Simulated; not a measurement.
This trial cell of Hf₂S was written down by chemical analogy (P6_3/mmc, No. 194). Its size is a guess.

```yaml
crystal:
  lattice:
    - [3.37000, 0.00000, 0.00000]
    - [-1.68500, 2.91851, 0.00000]
    - [0.00000, 0.00000, 11.80000]
  atoms:
    - { symbol: Hf, position: [0.33333, 0.66667, 0.40000] }
    - { symbol: Hf, position: [0.33333, 0.66667, 0.10000] }
    - { symbol: Hf, position: [0.66667, 0.33333, 0.90000] }
    - { symbol: Hf, position: [0.66667, 0.33333, 0.60000] }
    - { symbol: S, position: [0.00000, 0.00000, 0.25000] }
    - { symbol: S, position: [0.00000, 0.00000, 0.75000] }
```

All numbers below come from an electronic-structure code, DFT PBE, scalar-relativistic, plane waves, PAW. Cutoff 420 eV, Gaussian smearing, Γ-centred meshes. Cell and atoms relax first on a coarse mesh, the cell is then made exact in the group found at 0.06 to 0.08 Å, and last on a converged mesh; the steps can't lower the symmetry of their start. No spin polarisation.

A guess keeps its type if space group and coordination stay and the shape of the cell changes little (axis ratios within about 15 %, angles within 6°); the volume may change.

Question: Will the relaxed cell still be of the starting type?

Answer: It keeps its type. The symmetry stays P6_3/mmc (No. 194). The volume per atom grows by 1.1 %, from 19.3 to 19.6 Å³. The shortest distance stays 2.63 Å (Hf–S). The ratio c/a of the conventional cell changes by a factor of 1.00. Counting neighbours within 15 % of an atom's shortest distance, the start has Hf 3, S 6 and the end Hf 3, S 6.

Formation energies are uncorrected and refer to the elements' standard structures at the same level.

Question: At what energy does it end?

Answer: −1.03 eV/atom. A negative formation energy is needed for stability but isn't enough: competing phases decide.

The last run used a 12×12×4 mesh (in the run's order of axes) for its 6-atom cell and Gaussian smearing of 0.10 eV. These runs have no spin–orbit coupling, which can matter for Hf. The reference form of S is held partly by dispersion forces, which this level lacks. A later test with randomly moved atoms came back to the same energy, though modes that don't fit the test's cell weren't probed.

Run times: of two of the runs behind this (PBE cell relaxation; inputs of 6 atoms), the shorter needed 29 s of wall time and the longer 2.9 min, on one thread of Arm Neoverse V1. Launch command: `dft run input.yaml --threads 1 --pin off --max-ram 2560MiB --backend cpu --events-out ev --progress --plain --runs-dir out`. The hosts were shared, so the times are rough. The program was a development build.
